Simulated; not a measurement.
Notes on SrCuPSe

```yaml
crystal:
  lattice:
    - [4.28310, -0.00785, -0.06401]
    - [-0.00785, 4.04627, -0.01211]
    - [-0.13930, -0.02636, 9.70936]
  atoms:
    - { symbol: P, position: [0.23892, 0.75271, 0.50044] }
    - { symbol: P, position: [0.77441, 0.26017, 0.49292] }
    - { symbol: Sr, position: [0.26300, 0.24627, 0.15844] }
    - { symbol: Sr, position: [0.75158, 0.75544, 0.83437] }
    - { symbol: Se, position: [0.24901, 0.23985, 0.67158] }
    - { symbol: Se, position: [0.74133, 0.75585, 0.32916] }
    - { symbol: Cu, position: [0.27465, 0.73251, 0.00634] }
    - { symbol: Cu, position: [0.75427, 0.23557, 0.01148] }
```

Single point with PBE, no spin polarisation. Cutoff 420 eV, PAW datasets, 4×5×2 (shifted by 0, 0.5, 0.5 steps) k mesh, gaussian filling (width 0.1313 eV).

Task: What does the stress say?

Result: The pressure is 11.4 GPa (compression positive), so with the atoms held at these fractions the cell would first expand; the forces are large, so a full relaxation may end otherwise. The principal stresses 8.5, 10.1, 15.6 GPa differ, so its shape would change too.

Task: Where is the largest force?

Result: The largest is on Sr3: 5.05 eV/Å, components (-0.25, -0.25, 5.03). It makes 130° with the line to a nearest neighbour, Cu7 at 2.47 Å.

Task: How is the charge shared?

Result: Bader charges in e: Sr +1.16 to +1.23, Cu -0.59, P +0.01, Se -0.65 to -0.58. In the mean Sr gives up most and Se takes most.

Task: Describe some of the short contacts.

Result: Sr–Cu at 2.47 Å: least valence density 0.35 e/Å³ and ELF 0.15 there. P–P at 2.81 Å: least valence density 0.27 e/Å³ and ELF 0.43 there. Cu–Cu at 2.88 Å: least valence density 0.21 e/Å³ and ELF 0.35 there. P–Se at 2.57 Å is left out, since its least density falls inside a PAW sphere. Both are smooth PAW fields, read partly inside the augmentation spheres.

Task: Metal or insulator?

Result: It is a metal, with about 4.7 states/eV a cell as the mean within 0.25 eV of the Fermi level, mostly P p (42 %) and Se p (33 %).

Origin: a cell with some sites substituted, so it need not be a known compound. Caveats: many states at the Fermi level without spin polarisation, so a magnetic state may lie lower; the k mesh is coarse if the cell is a metal; atoms or cell far from equilibrium.

Cost: the run behind this (8 atoms in its input) took 58 s of wall time on 2 threads (processor not recorded). The program was a development build.
